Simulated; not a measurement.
# Al(111) / 1 layer Ti(0001) / Al(111): resistance against film thickness

How does the resistance across the layers grow with the film in Al(111) / 1 layer Ti(0001) / Al(111)?

Program: an electronic-structure code. Level of theory: plane-wave DFT, PBE, PAW files; ballistic transport by layer matching (Landauer), zero bias; PAW set soft_1. Results are calculated unless marked as measured.

### Step 1. Starting point

The cell holds 9 atoms: 8 Al and 1 Ti. Its edges and angles: a = 2.862 Å, b = 2.862 Å, c = 21.185 Å, α = 90.0°, β = 90.0°, γ = 120.0°. It derives from Al and Ti. Regions: lead, 8 atoms (8 Al); films, 1 atom (1 Ti). The structure is stacked along c, and the current runs across the ab planes.

### Step 2. With 1 layer

The film is laid into the lead at the lead's in-plane lattice, and the cell closes on the lead's own image. The mesh across the current, 30×30, is finer than the density's, because channels open and close sharply across the zone. Energies from -1 to 1 eV in steps of 0.036 eV cover the slope of the Fermi function at 300 K, so the program can form a conductance.

Input file input.yaml:

```yaml
crystal:
  lattice:
    - [2.862347037, 0.0, 0.0]
    - [-1.4311735185, 2.4788652485, 0.0]
    - [0.0, 0.0, 21.1854679573]
  atoms:
    - { symbol: Al, position: [0.0, 0.0, 0.0551580115] }
    - { symbol: Al, position: [0.3333333333, 0.6666666667, 0.1654740344] }
    - { symbol: Al, position: [0.6666666667, 0.3333333333, 0.2757900573] }
    - { symbol: Al, position: [0.0, 0.0, 0.3861060803] }
    - { symbol: Ti, position: [0.3333333333, 0.6666666667, 0.5] }
    - { symbol: Al, position: [0.6666666667, 0.3333333333, 0.6138939197] }
    - { symbol: Al, position: [0.0, 0.0, 0.7242099427] }
    - { symbol: Al, position: [0.3333333333, 0.6666666667, 0.8345259656] }
    - { symbol: Al, position: [0.6666666667, 0.3333333333, 0.9448419885] }
kpoints:
  mp_grid: { grid: [15, 15, 2] }
hamiltonian:
  xc: pbe
  pseudopotentials: { kind: paw, paw: { folder: soft_1 } }
scf:
  occupations: { method: fermi_dirac, width: 0.1 }
output:
  transmission: { leads: [[0, 1]], kmesh: [30, 30], e_range: [-1.0, 1.0], de: 0.036 }
  write_potential: true
  write_density: true
  volumetric_format: npy
  elf: true
```

The run is started by

```
> dft run input.yaml --threads 4 --pin off --max-ram 15360MiB --backend cpu --events-out ev --progress --plain --runs-dir out
```

Numbers of over 12 decimals in the logs are rounded to 6 here.

Output:

```text
Engine: dft, aarch64-unknown-linux-gnu
Pseudopotentials: kind: paw
Pseudopotential: Al, paw, valence charge 3, recommended cutoff 420 eV (normal), soft_1/Al.paw
Pseudopotential: Ti, paw, valence charge 12, recommended cutoff 420 eV (normal), soft_1/Ti.paw
Functional definition: PBE
  parameter kappa = 0.804
  parameter beta = 0.066725
  exchange = pbe_x(kappa = kappa, mu = beta*pi^2/3)
  correlation = pbe_c(beta = beta)
Crystal: 9 atoms, lattice volume = 150.319 Å³
Basis set: ecut = 420 eV, 2975 PW (Γ)
Bands: 27, of which v1, the nominal top of the filled ones, is band 18 counted from 1 (17 counted from 0)
Symmetry: 12 space group operations
Space group: P-3m1 (ITA 164), of the structure as read, at distance tolerance 5.3e-5 Å
k-points: 54 of 450
Non-local potential: Al, projectors of the file, l = 0: 2, l = 1: 2, l = 2: 1
Non-local potential: Ti, projectors of the file, l = 0: 3, l = 1: 2, l = 2: 3, l = 3: 1
PAW form: soft (Blöchl's): semilocal exchange-correlation on the pseudo side does not see the compensation charge
PAW one-centre angular grid: Al, 110 points (default); XC on 64 Gauss nodes
PAW one-centre angular grid: Ti, 590 points (default); XC on 64 Gauss nodes
Initial density: superposition of atomic densities (chi_scale 0.1, normalization cell, long waves kept (reshape's long-wave potential 0.42 eV rms))
Initial wavefunctions: pseudopotential atomic-orbital guess
Functional: x = pbe(κ = 0.804, μ = 0.219515), c = pbe(β = 0.066725)
SCF iter   1: F=—  HF=-6803.507057 eV  |F-HF|=—  |Δ(HF+E_count)|=         —  Δρ=6.57e-2  dr2=1.86e2  ethr=3.10e-3  ⟨swp⟩=7.2  Hψ=7226  notcnv=0  defer=2
preconditioner: auto → Kerker (q_TF=auto, 2.150 Å⁻¹)  [metal: Δε(μ)=0.016 eV  Ē_g=6.039 eV  σ=0.100 eV  W_gap=0.04  n_scr=14 (ndim 8)  ℏωp=16.0 eV  f_vac=0.000  D(μ)=4.71/eV (n_scr^D=16)]
SCF iter   2: F=—  HF=-6801.370328 eV  |F-HF|=—  |Δ(HF+E_count)|=    2.14e0  Δρ=3.73e-2  dr2=6.47e1  ethr=3.10e-3  ⟨swp⟩=2.4  Hψ=2167  notcnv=0  defer=24
SCF iter   3: F=—  HF=-6800.225491 eV  |F-HF|=—  |Δ(HF+E_count)|=    1.14e0  Δρ=6.68e-3  dr2=7.91e-1  ethr=3.10e-3  ⟨swp⟩=3.1  Hψ=2919  notcnv=0  defer=26
SCF iter   4: F=—  HF=-6800.196581 eV  |F-HF|=—  |Δ(HF+E_count)|=   2.89e-2  Δρ=2.00e-3  dr2=9.00e-2  ethr=2.20e-3  ⟨swp⟩=2.1  Hψ=2017  notcnv=0  defer=22
SCF iter   5: F=—  HF=-6800.193289 eV  |F-HF|=—  |Δ(HF+E_count)|=   3.29e-3  Δρ=7.24e-4  dr2=1.66e-2  ethr=2.50e-4  ⟨swp⟩=1.0  Hψ=1452  notcnv=0  defer=22
SCF iter   6: F=—  HF=-6800.192870 eV  |F-HF|=—  |Δ(HF+E_count)|=   4.19e-4  Δρ=2.40e-4  dr2=7.69e-4  ethr=4.62e-5  ⟨swp⟩=1.0  Hψ=1436  notcnv=0  defer=22
SCF iter   7: F=—  HF=-6800.192829 eV  |F-HF|=—  |Δ(HF+E_count)|=   4.08e-5  Δρ=3.74e-5  dr2=1.80e-5  ethr=2.14e-6  ⟨swp⟩=1.0  Hψ=1436  notcnv=0  defer=22
SCF iter   8: F=—  HF=-6800.192829 eV  |F-HF|=—  |Δ(HF+E_count)|=   6.83e-7  Δρ=5.31e-6  dr2=1.23e-7  ethr=4.99e-8  ⟨swp⟩=1.3  Hψ=1505  notcnv=0  defer=22
SCF iter   9: F=-6800.192829 eV  HF=-6800.192829 eV  |F-HF|=7.59e-9  |Δ(HF+E_count)|=   4.22e-8  Δρ=1.04e-6  dr2=8.36e-9  ethr=2.78e-10  ⟨swp⟩=6.4  Hψ=4798  notcnv=0
SCF 1 converged in 9 iterations: F = -6800.192829 eV  dr2 = 8.36e-9
  greatest PAW one-centre occupation: 0.999 electrons in one spin orbital (limit 2), on the Ti atom at site 4 (counted from 0), in its partial waves of l = 0
transmission: 246 of 2457 steps passed
transmission: 497 of 2457 steps passed
[...]
transmission: 2457 of 2457 steps passed
SCF converged after 9 iterations
Free energy (F): -6800.192829 eV
Harris-Foulkes:  -6800.192829 eV  (|F-HF|=7.59e-9)
Internal energy: -6800.042757 eV  (E = F + TS)
E sigma→0 (E₀):  -6800.117793 eV
Entropy (-TS):   -0.150071 eV (-16.675 meV/atom)
Fermi energy:    8.427357 eV
--- Per-component energies (eV) ---
  E_band       = -118.169908
  E_kinetic    = 459.670614
  E_local      = -3860.352166  (includes V_loc(G=0)·N_el)
  E_nonlocal   = 140.629281
  E_hartree    = 1860.737523
  E_xc         = -417.097095
  E_vxc        = -378.073907  (∫ρ·V_xc dr)
  E_paw        = -4797.311873  (= ΣΔE_a)
  E_vpaw       = -201.523661  (= ΣTr[D̂ρ^β])
  E_aug_tail   = -0.000097  (compensation charges beyond the density's cutoff)
  E_ewald      = -186.318945
  E_smearing   = -0.150071  (= −TS)
  E_closure    = -0.000000  (closes the sum)
  Σ components = -6800.192829   (vs F -6800.192829, Δ=0.00e0)
--- Band table (eV; the first three rows and the last of 54) ---
  k-point 0: bands = [... 14 lower, 5.9797, 7.9099, 9.5081, 9.5801, 9.5801, 10.9126, 11.0286, 11.0286, ... 5 higher]
  k-point 1: bands = [... 14 lower, 6.8335, 7.6829, 9.2909, 9.5801, 9.5801, 11.0286, 11.0286, 11.4412, ... 5 higher]
  k-point 2: bands = [... 14 lower, 6.0644, 7.9928, 9.4465, 9.5594, 9.6707, 10.9812, 10.9962, 10.9996, ... 5 higher]
  k-point 53: bands = [... 14 lower, 6.3444, 6.4202, 6.8031, 6.8031, 7.3639, 7.4450, 7.4450, 7.5171, ... 5 higher]
--- Transmission ---
  basis      : 61 plane waves across, 27 finite elements along
  points     : 91, standing for a mesh of 30 x 30
  filling    : by the input's occupations and mesh, since the crystals that have channels conduct as metals do. If one of these is a semiconductor, that mesh has misplaced its level
  energies   : 56 from -1.000000 to 0.980000 eV about the Fermi level, 0.036000 eV apart; the leads are filled to 0.000000 eV, and channels, transmission and decay are at 0.008000 eV
  crystal 0  : Al1, at the sites [0, 1], period 2.3371 Å, over 18.70 Å; its Hamiltonian steps by up to 8.5 meV
    offset         : up to 0.0000 Å between an atom of the period and one for which it stands
    filled         : 0.3 meV under the level at which it is neutral
    channels       : 1.354444e0 a spin
    conductance    : 1.4721e15 S/m² at 300 K; may be off by some 0.0 % by where its bands' edges are placed, 3.7 % from the k-mesh, 0.0 % from the distance to neutral
    slowest decay  : 0.0233 /Å at (0.3333, 0.3000)
  junction   : crystal 0 to crystal 0, 0.70 to 19.55 Å
    transmission   : 4.389091e-1 a spin
    conductance    : 4.7949e14 S/m² at 300 K (4.3654e14 on every other point, 4.7893e14 on every other energy)
    error estimate : 0.1 % from the energy spacing and 0.0 % from band edges of the leads and from resonances (wavevectors taken as independent; lower de), 8.0 % from the k-mesh, 4.1 % from the steps of its leads' Hamiltonians or their offsets (lay more layers), 0.0 % from the distance to neutral
    resistance     : 1.4063e-3 Ω µm² beyond half of each lead's own
```

It took 60 s on 4 threads of Arm Neoverse V1, shared host; peak memory 0.52 GiB.

Reading the cycles: dr2 is the Hartree energy of the density residual (eV), the measure of convergence; HF is the Harris–Foulkes estimate of the energy, which meets the free energy F at convergence.

This step gave:

```yaml
free_energy: -6800.1928 eV
energy_at_zero_smearing: -6800.1178 eV
fermi_energy: 8.427 eV
cell_area: 7.095 Å²
step_of_the_lead_s_potential: 8.5 meV
ballistic_conductance_of_the_lead: 1.47e15 S/m²
estimated_errors_of_the_lead_s_conductance: 0, 3.7, 0 % (band edges, k-mesh, distance from neutral)
lead_conductance_per_cell: 1.348 G₀
conductance_of_the_junction: 4.79e14 S/m²
junction_conductance_per_cell: 0.4391 G₀
estimated_errors_of_the_junction_s_conductance: 0.1, 0, 8, 4.1, 0 % (energy step, band edges, k-mesh, leads' steps, distance from neutral)
area_resistance_that_the_stack_adds_contact_term_taken_off_spin_by_spin: 1.406 fΩ m²
```

Per spin. Table of transmission, zone mean by energy, zero at the Fermi level:

```csv
energy (eV),"transmission, zone mean"
-1.000,0.702
-0.892,0.698
-0.820,0.670
-0.712,0.618
-0.640,0.599
-0.532,0.551
-0.424,0.499
-0.352,0.474
-0.244,0.445
-0.136,0.425
-0.064,0.443
0.008,0.439
0.044,0.442
0.116,0.439
0.224,0.485
0.332,0.507
0.368,0.538
0.404,0.524
0.512,0.511
0.620,0.547
0.692,0.538
0.800,0.524
0.872,0.552
0.980,0.604
```

Per spin. Table of open channels, zone mean, lead by energy, zero at the Fermi level:

energy (eV), open channels, zone mean, lead and a bar from the least value:
```
   -1.000       1.23 
   -0.964       1.25 ##
   -0.892       1.27 ####
   -0.856       1.27 ####
   -0.784       1.27 ###
   -0.748       1.24 #
   -0.676       1.28 ####
   -0.640       1.28 ####
   -0.568       1.28 ####
   -0.532       1.27 ###
   -0.460       1.27 ###
   -0.424       1.24 #
   -0.352       1.24 #
   -0.316       1.28 ####
   -0.244       1.30 ######
   -0.208       1.30 ######
   -0.136       1.25 #
   -0.100       1.30 ######
   -0.028       1.34 ##########
    0.008       1.35 ###########
    0.080       1.37 #############
    0.116       1.39 ##############
    0.188       1.41 ################
    0.224       1.44 ###################
    0.296       1.44 ###################
    0.332       1.47 ######################
    0.404       1.45 #####################
    0.440       1.45 #####################
    0.512       1.47 ######################
    0.548       1.47 ######################
    0.620       1.49 ########################
    0.656       1.51 ##########################
    0.728       1.47 ######################
    0.764       1.49 ########################
    0.836       1.51 ##########################
    0.872       1.51 ##########################
    0.944       1.55 #############################
    0.980       1.55 ##############################
```

Transmission over k1 and k2. At 0.0080 eV from the Fermi level.

Ten even steps from '0' (0.000) to '9' (0.981), each cell a mean:
```
787233129312228687654497854567
752443129952234364654584257556
424442189988813443344581002754
122221467768763322221383000175
621265544566544544621297310168
878898533222222335888898767778
126986842111011123587991235554
221497942100000001368892124555
623288642100000000124678133566
754415432100000000012346134287
781431632100000000001234614538
778343254310000000000123442447
777433186531000000000124585232
456632149784210000000124979222
145542219969521100001124858941
677776669999743222112223589996
886212589323864433454434578323
177000048312212546797765521222
246600018433244323997899123442
655573138545625443227992134433
776556778445678463321591133348
777632499224777885531297213587
```
Columns: k1 (b1) from -0.5 to 0.467; rows upwards: k2 (b2) from -0.5 to 0.467.

Open channels over k1 and k2. At 0.0080 eV from the Fermi level.

Values, 12 rows by 16 columns, each cell a mean:
```
1.91 1.61 1.95 1.63 1.00 1.32 1.79 1.81 1.79 1.89 2.00 2.00 1.60 1.76 2.00 2.00
1.48 1.99 1.87 1.12 1.00 1.00 1.01 1.41 1.79 1.89 1.65 1.92 1.07 0.21 1.31 2.00
1.40 1.24 1.00 1.00 1.00 1.00 1.00 1.00 1.00 1.00 1.35 1.40 1.36 0.93 0.88 1.79
1.40 1.03 1.00 1.00 1.00 1.00 1.00 1.00 1.00 1.00 1.00 1.00 1.20 1.79 2.00 2.00
1.69 1.67 1.03 1.00 1.00 1.00 1.00 1.00 1.00 1.00 1.00 1.00 1.08 1.75 1.73 2.00
1.91 1.77 1.56 1.00 1.00 1.00 1.00 1.00 1.00 1.00 1.00 1.00 1.00 1.45 1.87 1.81
2.00 1.84 1.95 1.20 1.00 1.00 1.00 1.00 1.00 1.00 1.00 1.00 1.00 1.05 1.65 1.79
1.57 2.00 1.65 1.55 1.00 1.00 1.00 1.00 1.00 1.00 1.00 1.00 1.00 1.00 1.04 1.81
1.59 1.91 1.80 1.69 1.00 1.00 1.00 1.00 1.00 1.00 1.00 1.00 1.00 1.00 1.00 1.00
1.59 1.43 0.25 0.63 1.69 1.59 1.56 1.40 1.00 1.00 1.00 1.00 1.00 1.05 1.43 1.80
1.79 2.00 1.39 0.69 1.79 1.95 1.81 1.81 1.89 1.47 1.13 1.00 1.04 1.73 1.99 1.69
2.00 2.00 1.65 1.71 1.57 1.73 1.84 2.00 1.89 1.79 1.59 1.29 1.20 1.73 1.61 1.91
```
Columns: k1 (b1) from -0.5 to 0.467; rows upwards: k2 (b2) from -0.5 to 0.467.

ELF in the ca plane at fractional y = 0.667, with atoms of Al and Ti within 0.2 Å of it. It is the smooth field of the valence electrons, not physical close to the nuclei.

Values, 5 rows by 16 columns, each cell a mean:
```
0.51 0.49 0.60 0.47 0.51 0.62 0.56 0.54 0.45 0.24 0.45 0.54 0.56 0.62 0.52 0.47
0.58 0.53 0.56 0.53 0.59 0.55 0.55 0.59 0.29 0.24 0.29 0.59 0.55 0.55 0.59 0.53
0.59 0.50 0.14 0.58 0.59 0.34 0.46 0.59 0.28 0.69 0.28 0.59 0.46 0.34 0.59 0.58
0.58 0.48 0.18 0.57 0.58 0.30 0.43 0.58 0.33 0.70 0.33 0.58 0.43 0.30 0.58 0.57
0.60 0.54 0.43 0.56 0.61 0.48 0.53 0.61 0.23 0.40 0.23 0.61 0.53 0.48 0.61 0.56
```
Columns run along c (16.0 Å, from fractional 0.07 to 0.82 of the cell), rows up along a (2.9 Å). Atoms in or near the plane, at fractional coordinates: Al at (0.17, 0.33), Ti at (0.50, 0.33).

Electrostatic potential energy in the ca plane at fractional y = 0.667, with atoms of Al and Ti within 0.2 Å of it. With pseudopotentials it is smooth inside the atoms' cores, unlike the true potential.

Ten even steps from '0' (-28 eV) to '9' (10 eV), each cell a mean:
```
57899988999755789865689998899987567997657899
57899989999755789865689998899987567987557899
78998766899877899877789975578998778998778998
89986565689988999998999730026999889999889986
99985798579999999999999500004899999999999985
99985798579999999999999500004899999999999985
89986575589988999998999720016999999999989986
78998656899877899877899874468998778998778998
```
Columns run along c (16.0 Å, from fractional 0.07 to 0.82 of the cell; values clipped at the 3rd and 97th percentile), rows up along a (2.9 Å). Atoms in or near the plane, at fractional coordinates: Al at (0.17, 0.33), Ti at (0.50, 0.33).

Valence density in the ca plane at fractional y = 0.667, with atoms of Al and Ti within 0.2 Å of it. It is the smooth field of the valence electrons, not physical close to the nuclei.

Values in units of 1e0 e/Å³, 5 rows by 16 columns, each cell a mean:
```
0.2 0.2 0.2 0.2 0.2 0.2 0.2 0.2 0.2 0.2 0.2 0.2 0.2 0.2 0.2 0.2
0.2 0.2 0.2 0.2 0.2 0.2 0.2 0.2 0.2 0.5 0.2 0.2 0.2 0.2 0.2 0.2
0.2 0.2 0.1 0.2 0.2 0.1 0.2 0.2 0.6 5.8 0.6 0.2 0.2 0.1 0.2 0.2
0.2 0.2 0.1 0.2 0.2 0.1 0.2 0.2 0.8 8.2 0.8 0.2 0.2 0.1 0.2 0.2
0.2 0.2 0.2 0.2 0.2 0.2 0.2 0.2 0.3 1.4 0.3 0.2 0.2 0.2 0.2 0.2
```
Columns run along c (16.0 Å, from fractional 0.07 to 0.82 of the cell), rows up along a (2.9 Å). Atoms in or near the plane, at fractional coordinates: Al at (0.17, 0.33), Ti at (0.50, 0.33).

The lead's potential steps by 8.5 meV from period to period, small in itself. The program estimates the junction's conductance to 8 % from the k-mesh, 0 % from the leads' distance from neutral and 4.1 % from their steps.

By hand: 1/G − 1/G_lead = 1/0.4795 − 1/1.472 = 1.41 fΩ m² with G in 10¹⁵ S/m².

### Step 3. With 2 layers, k-mesh 15×15×1, film layers 2

The stack now holds 2 film layers; the k-mesh follows the cell, and the energies span -0.27 to 0.27 eV.

System of this step: Al(111) / 2 layers Ti(0001) / Al(111). The cell holds 12 atoms: 10 Al and 2 Ti. Its edges and angles: a = 2.862 Å, b = 2.862 Å, c = 28.348 Å, α = 90.0°, β = 90.0°, γ = 120.0°. It derives from Al and Ti. Regions: lead, 10 atoms (10 Al); films, 2 atoms (2 Ti). The structure is stacked along c, and the current runs across the ab planes.

Input file input.yaml:

```yaml
crystal:
  lattice:
    - [2.862347037, 0.0, 0.0]
    - [-1.4311735185, 2.4788652485, 0.0]
    - [0.0, 0.0, 28.3483564996]
  atoms:
    - { symbol: Al, position: [0.0, 0.0, 0.041221024] }
    - { symbol: Al, position: [0.3333333333, 0.6666666667, 0.1236630721] }
    - { symbol: Al, position: [0.6666666667, 0.3333333333, 0.2061051202] }
    - { symbol: Al, position: [0.0, 0.0, 0.2885471682] }
    - { symbol: Ti, position: [0.3333333333, 0.6666666667, 0.3736630721] }
    - { symbol: Ti, position: [0.6666666667, 0.3333333333, 0.4614528318] }
    - { symbol: Al, position: [0.0, 0.0, 0.5465687356] }
    - { symbol: Al, position: [0.3333333333, 0.6666666667, 0.6290107837] }
    - { symbol: Al, position: [0.6666666667, 0.3333333333, 0.7114528318] }
    - { symbol: Al, position: [0.0, 0.0, 0.7938948798] }
    - { symbol: Al, position: [0.3333333333, 0.6666666667, 0.8763369279] }
    - { symbol: Al, position: [0.6666666667, 0.3333333333, 0.958778976] }
kpoints:
  mp_grid: { grid: [15, 15, 1] }
hamiltonian:
  xc: pbe
  pseudopotentials: { kind: paw, paw: { folder: soft_1 } }
scf:
  occupations: { method: fermi_dirac, width: 0.1 }
output:
  transmission:
    leads: [[0, 1]]
    kmesh: [30, 30]
    e_range: [-0.27, 0.27]
    de: 0.036
  write_potential: true
  write_density: true
  volumetric_format: npy
```

Output:

```text
[...]
Crystal: 12 atoms, lattice volume = 201.142 Å³
Basis set: ecut = 420 eV, 3947 PW (Γ)
Bands: 39, of which v1, the nominal top of the filled ones, is band 27 counted from 1 (26 counted from 0)
Symmetry: 12 space group operations
[...]
k-points: 27 of 225
[...]
--- Transmission ---
  basis      : 61 plane waves across, 36 finite elements along
  points     : 91, standing for a mesh of 30 x 30
[...]
filled         : 25.5 meV over the level at which it is neutral
    channels       : 1.354444e0 a spin
[...]
slowest decay  : 0.0609 /Å at (0.3000, 0.3000)
  junction   : crystal 0 to crystal 0, -1.64 to 24.37 Å
    transmission   : 5.506542e-1 a spin
[...]
resistance     : 1.1125e-3 Ω µm² beyond half of each lead's own
[key lines of the parts left out:]
SCF converged after 9 iterations
Free energy (F): -10374.788855 eV
Fermi energy:    8.760526 eV
```

Run time: 36 s. Hardware: 4 threads; peak memory 0.6 GiB; 2.2 min of CPU time.

This step gave:

```
free energy                                                                : -10374.7889 eV
energy at zero smearing                                                    : -10374.6536 eV
Fermi energy                                                               : 8.761 eV
step of the lead's potential                                               : 2.3 meV
ballistic conductance of the lead                                          : 1.48e15 S/m²
estimated errors of the lead's conductance                                 : 0, 3.8, 0.5 % (band edges, k-mesh, distance from neutral)
lead conductance per cell                                                  : 1.354 G₀
conductance of the junction                                                : 5.59e14 S/m²
junction conductance per cell                                              : 0.5119 G₀
estimated errors of the junction's conductance                             : 0.1, 0, 6.5, 2, 1.3 % (energy step, band edges, k-mesh, leads' steps, distance from neutral)
area resistance that the stack adds (contact term taken off, spin by spin) : 1.113 fΩ m²
```

Per spin. The transmission, zone mean by energy, zero at the Fermi level:

```
energy (eV)  transmission, zone mean
     -0.270                    0.427
     -0.234                    0.430
     -0.198                    0.447
     -0.162                    0.457
     -0.126                    0.448
     -0.090                    0.451
     -0.054                    0.488
     -0.018                    0.525
      0.018                    0.551
      0.054                    0.484
      0.090                    0.454
      0.126                    0.422
      0.162                    0.405
      0.198                    0.394
      0.234                    0.412
      0.270                    0.437
```

The conductance of the junction is 5.6e14 S/m², 17 % over the 4.8e14 S/m² of the last finished run.

(Part 1 of 3 ends here.)

[Logs are printed without paths, hosts, clocks, repeated set-up lines and the standing remarks that a program may print on its own settings, such as how far it seeks lower states.]

[Hosts, paths, dates, database ids (printed as entryN), source tags and the programs' standing remarks are cut or masked in the printed files.]
